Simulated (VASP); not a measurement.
# GaN in VASP: single point with PBE

Aim: the single point of GaN with PBE.

All numbers are computed with VASP 6.6.1; they aren't measurements. Logs are shortened: lines on timing, memory, paths and dates and some standing lists are left out, and cuts for length are marked.

### 1 The structure

The cell holds a slab with vacuum, 12 atoms: a = 3.190 Å, b = 5.190 Å, c = 20.446 Å, α = 90.00°, β = 90.00°, γ = 90.00°.

The cell was built by a generator and needn't be a form met in nature.

### 2 Single point, PBE

Input file INCAR:

```
SYSTEM = GaN
ALGO     = Fast           ! electronic algorithm
DIPOL    = 0.5 0.5 0.500
EDIFF    = 1E-6           ! SCF threshold, eV
ENCUT    = 520            ! plane-wave cutoff, eV
GGA      = PE             ! functional
IDIPOL   = 3            
ISIF     = 2              ! what is computed and relaxed
ISMEAR   = 0              ! smearing method
LASPH    = .TRUE.         ! aspherical terms in the spheres
LCHARG   = .TRUE.         ! write CHGCAR
LDIPOL   = .TRUE.       
LELF     = .TRUE.         ! ELF
LREAL    = .FALSE.        ! projectors in reciprocal space
LVACPOTAV= .TRUE.       
LVHAR    = .TRUE.       
LWAVE    = .FALSE.        ! write WAVECAR
NBANDS   = 66             ! bands
NELM     = 100            ! most SCF steps
PREC     = Accurate       ! precision mode
SIGMA    = 0.03           ! smearing width, eV
```

Input file KPOINTS:

```
k-points
0
G
  8 6 1
  0 0 0
```

Input file POSCAR:

```
GaN
1.0
    3.1900000000      0.0000000000      0.0000000000
    0.0000000000      5.1900000000      0.0000000000
    0.0000000000      0.0000000000     20.4461000000
Ga N
6 6
Direct
    0.5000000000     -0.0267166387      0.3536091694
    1.0000000000      0.5076464372      0.3798120974
    1.0000000000      0.0035562975      0.4804318733
    0.5000000000      0.5035562999      0.5195664859
    0.5000000000      0.0076464541      0.6201862810
    1.0000000000      0.4732833529      0.6463892000
    0.5000000000      0.6257974956      0.3395255129
    1.0000000000      0.1317317205      0.3852941715
    1.0000000000      0.6269846711      0.4763036547
    0.5000000000      0.1269846724      0.5236947096
    0.5000000000      0.6317317144      0.6147041976
    1.0000000000      0.1257975230      0.6604728650
```

Potentials or basis: VASP PAW PBE potentials, release 64 (Ga_d, N).

The run is started by

```console
> cat potpaw_PBE.64/Ga_d/POTCAR potpaw_PBE.64/N/POTCAR > POTCAR
> mpirun -np 1 vasp_std > vasp.out
```

OUTCAR:

```text
SYSTEM = GaN
   EDIFF = 1E-6
   ENCUT = 520
   GGA = PE
   ISIF = 2
   ISMEAR = 0
   LASPH = .TRUE.
   LREAL = .FALSE.
   NELM = 100
   PREC = Accurate

 ion  position               nearest neighbor table
   1  0.500  0.973  0.354-   7 1.83   8 1.91   8 1.91
   2  0.000  0.508  0.380-   7 1.90   7 1.90   8 1.95   9 2.07
   3  0.000  0.004  0.480-  10 1.93  10 1.93   9 1.96   8 2.06
   4  0.500  0.504  0.520-   9 1.93   9 1.93  10 1.96  11 2.06
   5  0.500  0.008  0.620-  12 1.90  12 1.90  11 1.95  10 2.07
   6  0.000  0.473  0.646-  12 1.83  11 1.91  11 1.91
   7  0.500  0.626  0.340-   1 1.83   2 1.90   2 1.90
   8  0.000  0.132  0.385-   1 1.91   1 1.91   2 1.95   3 2.06
   9  0.000  0.627  0.476-   4 1.93   4 1.93   3 1.96   2 2.07
  10  0.500  0.127  0.524-   3 1.93   3 1.93   4 1.96   5 2.07
  11  0.500  0.632  0.615-   6 1.91   6 1.91   5 1.95   4 2.06
  12  0.000  0.126  0.660-   6 1.83   5 1.90   5 1.90

  LATTYP: Found a simple orthorhombic cell.
 ALAT       =     3.1900000000
 B/A-ratio  =     1.6269592476
 C/A-ratio  =     6.4094357367

  Lattice vectors:

 A1 = (   3.1900000000,   0.0000000000,   0.0000000000)
 A2 = (   0.0000000000,   5.1900000000,   0.0000000000)
 A3 = (   0.0000000000,   0.0000000000,  20.4461000000)

Analysis of symmetry for initial positions (statically):
=====================================================================
 Subroutine PRICEL returns:
 Original cell was already a primitive cell.

 Routine SETGRP: Setting up the symmetry group for a
 simple orthorhombic supercell.

 Subroutine GETGRP returns: Found  4 space group operations
 (whereof  2 operations were pure point group operations)
 out of a pool of  8 trial point group operations.

The static configuration has the point symmetry C_1h.
 The point group associated with its full space group is C_2v.

Analysis of symmetry for dynamics (positions and initial velocities):
=====================================================================
 Subroutine PRICEL returns:
 Original cell was already a primitive cell.

 Routine SETGRP: Setting up the symmetry group for a
 simple orthorhombic supercell.

 Subroutine GETGRP returns: Found  4 space group operations
 (whereof  2 operations were pure point group operations)
 out of a pool of  8 trial point group operations.

The dynamic configuration has the point symmetry C_1h.
 The point group associated with its full space group is C_2v.

 Subroutine INISYM returns: Found  4 space group operations
 (whereof  2 operations are pure point group operations),
 and found     1 'primitive' translations

[... 126 lines left out ...]
   IALGO  =     68    algorithm
   IMIX   =      4    mixing-type and parameters
     AMIX     =   0.40;   BMIX     =  1.00
     AMIX_MAG =   1.60;   BMIX_MAG =  1.00
  volume/ion in A,a.u.               =      28.21       190.36
  Fermi-wavevector in a.u.,A,eV,Ry     =   1.118647  2.113937 17.025952  1.251372
  Thomas-Fermi vector in A             =   2.255280
   LORBIT       =      0    0 simple, 1 ext, 2 COOP (PROOUT), +10 PAW based schemes
   GGA     = PE    functional components
   LHFCALC =     F    Hartree Fock is set to
   AEXX    =    0.0000 exact exchange contribution
   IVDW    =     0    specifies the selected vdW correction
   LEPSILON=     F    determine dielectric tensor
   LRPA    =     F    only Hartree local field effects (RPA)
 non-spin polarized calculation
 RMM-DIIS sequential band-by-band and
 Gauss-broadening in eV      SIGMA  =   0.03
  energy-cutoff  :      520.00
  volume of cell :      338.51
 maximum number of plane-waves:      9160
 NGX is ok and might be reduce to    24
   NGX = 11   NGY = 19   NGZ = 77

 number of electron     107.9999981 magnetization

 dipolmoment           0.000000      0.000000      0.000929 electrons x Angstroem

 Free energy of the ion-electron system (eV)
  ---------------------------------------------------
  ext. energy  EPLUGINS =         0.00000000
  ---------------------------------------------------
  free energy    TOTEN  =       -69.66377943 eV

  energy without entropy =      -69.66377943  energy(sigma->0) =      -69.66377943

 E-fermi :  -1.0797     XC(G=0):  -5.4312

 val. band max:       -1.2106415128   @ k =   0.0000   0.0000   0.0000
 cond. band min:       0.3001268530   @ k =   0.0000   0.0000   0.0000
 fundamental gap:      1.5107683659
 Fermi energy:        -1.0796935429

 k-point     1 :       0.0000    0.0000    0.0000
  band No.  band energies     occupation
      1     -17.1532      2.00000
      2     -16.9445      2.00000
      3     -16.4879      2.00000
      4     -16.2186      2.00000
      5     -16.1054      2.00000
      6     -16.0699      2.00000
[... 1369 lines left out ...]
     65       6.5884      0.00000
     66       7.3960      0.00000

------------------------ aborting loop because EDIFF is reached ----------------------------------------

  FORCE on cell =-STRESS in cart. coord.  units (eV):
  Direction    XX          YY          ZZ          XY          YZ          ZX
  --------------------------------------------------------------------------------------
  -------------------------------------------------------------------------------------
  Total        6.2043256      5.5342378      0.0098363      0.0000000      0.0000000      0.0000000
  in kB       29.3654487     26.1938828      0.0465560      0.0000000      0.0000000      0.0000000
  external PRESSURE =      18.5352958 kB  Pullay stress =       0.0000000 kB

 VOLUME and BASIS-vectors are now :
 -----------------------------------------------------------------------------
  energy-cutoff  :      520.00
  volume of cell :      338.51
      direct lattice vectors                 reciprocal lattice vectors
     3.190000000  0.000000000  0.000000000     0.313479624  0.000000000  0.000000000
     0.000000000  5.190000000  0.000000000     0.000000000  0.192678227  0.000000000
     0.000000000  0.000000000 20.446100000     0.000000000  0.000000000  0.048909083

 POSITION                                       TOTAL-FORCE (eV/Angst)
 -----------------------------------------------------------------------------------
      1.59500      5.05134      7.22993         0.000000     -0.022077     -0.007600
      0.00000      2.63469      7.76568         0.000000      0.003511     -0.023063
      0.00000      0.01846      9.82296         0.000000     -0.004256      0.013370
      1.59500      2.61346     10.62311         0.000000     -0.004256     -0.013370
      1.59500      0.03969     12.68039         0.000000      0.003511      0.023063
      0.00000      2.45634     13.21614         0.000000     -0.022077      0.007600
      1.59500      3.24789      6.94197         0.000000      0.014781      0.012963
      0.00000      0.68369      7.87776         0.000000      0.007036     -0.010427
      0.00000      3.25405      9.73855         0.000000      0.001005      0.010866
      1.59500      0.65905     10.70751         0.000000      0.001005     -0.010866
      1.59500      3.27869     12.56830         0.000000      0.007036      0.010427
      0.00000      0.65289     13.50409         0.000000      0.014781     -0.012963
 -----------------------------------------------------------------------------------
    total drift:                                0.000000      0.000069      0.227498

  FREE ENERGIE OF THE ION-ELECTRON SYSTEM (eV)
  ---------------------------------------------------
  free  energy   TOTEN  =       -69.6637794308 eV

  energy  without entropy=      -69.6637794308  energy(sigma->0) =      -69.66377943

 vacuum level on the upper side and lower side of the slab         4.474         4.464
```

stdout:

```text
POSCAR found type information on POSCAR GaN
 POSCAR found :  2 types and      12 ions
 scaLAPACK will be used
 LDA part: xc-table for (Slater+PW92), standard interpolation
 POSCAR, INCAR and KPOINTS ok, starting setup
 FFT: planning ... GRIDC
 FFT: planning ... GRID_SOFT
 FFT: planning ... GRID
 WAVECAR not read
 entering main loop
 -----------------------------------------------------------------------------
|                                                                             |
|           W    W    AA    RRRRR   N    N  II  N    N   GGGG   !!!           |
|           W    W   A  A   R    R  NN   N  II  NN   N  G    G  !!!           |
|           W    W  A    A  R    R  N N  N  II  N N  N  G       !!!           |
|           W WW W  AAAAAA  RRRRR   N  N N  II  N  N N  G  GGG   !            |
|           WW  WW  A    A  R   R   N   NN  II  N   NN  G    G                |
|           W    W  A    A  R    R  N    N  II  N    N   GGGG   !!!           |
|                                                                             |
|     Did not find any points to average over, which means that no vacuum     |
|     field-free region was found. Please increase the size of  your cell     |
|     in the dimension of the dipole correction to obtain accurate            |
|     workfunction values.                                                    |
|                                                                             |
 -----------------------------------------------------------------------------
```

Wall time 8.6 min (1 thread of AMD EPYC 9R45 (Zen 5), shared host); peak memory 0.53 GiB.

What came out:

| Quantity | Value |
| --- | --- |
| Free energy | -69.6638 eV |
| Largest force | 0.023 eV/Å |
| Band gap on the k mesh | 1.51 eV, direct |
| Ionisation potential of the upper face | 5.68 eV |

Forces on the atoms (eV/Å):
```
Ga   0.000 -0.022 -0.008
Ga   0.000  0.004 -0.023
Ga   0.000 -0.004  0.013
Ga   0.000 -0.004 -0.013
Ga   0.000  0.004  0.023
Ga   0.000 -0.022  0.008
N    0.000  0.015  0.013
N    0.000  0.007 -0.010
N    0.000  0.001  0.011
N    0.000  0.001 -0.011
N    0.000  0.007  0.010
N    0.000  0.015 -0.013
```
